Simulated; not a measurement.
The calculation used an electronic-structure code, DFT PBE, scalar-relativistic, plane waves, PAW. Cutoff 420 eV, Γ-centred meshes of about 0.25 Å⁻¹ or finer for metals and 0.3 Å⁻¹ for insulators (2π included), Gaussian smearing. No spin polarisation.

All energies are static (0 K, no zero-point motion).

Two relaxed structures of PC2:

1.

```yaml
crystal:
  lattice:
    - [1.38795, 0.80134, 10.28741]
    - [-1.38795, 0.80134, 10.28741]
    - [0.00000, -1.60267, 10.28741]
  atoms:
    - { symbol: P, position: [0.08661, 0.08661, 0.08661] }
    - { symbol: P, position: [0.91339, 0.91339, 0.91339] }
    - { symbol: C, position: [0.65826, 0.65826, 0.65826] }
    - { symbol: C, position: [0.60882, 0.60882, 0.60882] }
    - { symbol: C, position: [0.34175, 0.34175, 0.34175] }
    - { symbol: C, position: [0.39118, 0.39118, 0.39118] }
```

2.

```yaml
crystal:
  lattice:
    - [-1.24119, 3.49989, 5.95654]
    - [1.24119, -3.49989, 5.95654]
    - [1.24119, 3.49989, -5.95654]
  atoms:
    - { symbol: P, position: [0.14264, 0.14264, 0.00000] }
    - { symbol: P, position: [0.85736, 0.85736, 0.00000] }
    - { symbol: C, position: [0.97441, 0.76476, 0.20965] }
    - { symbol: C, position: [0.02559, 0.23524, 0.79035] }
    - { symbol: C, position: [0.55511, 0.76476, 0.79035] }
    - { symbol: C, position: [0.44489, 0.23524, 0.20965] }
```

Question: Which would you expect to be lower, and how large is the difference?

Answer: Cell 2 is lower, by 79 meV/atom. Cell 1 has space group R-3m (No. 166), 11.4 Å³/atom and a gap of 1.89 eV on its mesh; cell 2 has space group Immm (No. 71), 17.3 Å³/atom and no gap. Counting C atoms around P (those within 1.25 times the shortest such distance or 1.15 times the sum of covalent radii, 1.27 where that leaves under three), cell 1 has P 3 and cell 2 has P 2. Cell 1 holds C–C nets (shortest 1.53 Å); cell 2 holds C–C chains (shortest 1.41 Å). Even the lower one lies +0.37 eV/atom against the reference forms of the elements (uncorrected), so neither is stable at this level. In cell 1, P is surrounded by 3 C at 1.83 Å; C on its first site has 1 C at 1.53 Å and 3 C at 1.68 Å; C on its second site has 1 C at 1.53 Å and 3 P at 1.83 Å. In cell 2, around P lie 2 C at 1.84 Å; C has 2 C at 1.41 Å and 1 P at 1.84 Å. Both come from trial cells of a structure search.

Weakly bound directions are ill-defined at this level, which has no dispersion term (R-3m, Immm), and this can change margins and order among such cells. Kohn–Sham gaps at this level usually fall short of measured ones. Trial moments fell under 0.15 μB along the way in Immm; another start might hold them. With atoms moved at random, cell 1 came back. Cell 2 had no clear such test and can be a saddle point.

Wall-clock times, where recorded: PBE single point (2 runs, 6 atoms), 31 s each on one thread; PBE cell relaxation (2 runs, 6 atoms), 2.3 to 3.7 min each on one thread; PBE phonon run, 4.3 min on 3 threads. They ran on Intel Xeon Platinum 8488C (Sapphire Rapids). Launch command of the longest: `dft run input.yaml --threads 3 --pin off --max-ram 7680MiB --backend cpu --events-out ev --progress --plain --runs-dir out`. This isn't a like-for-like benchmark. The hosts were shared, so the times are rough. The program was a development build.
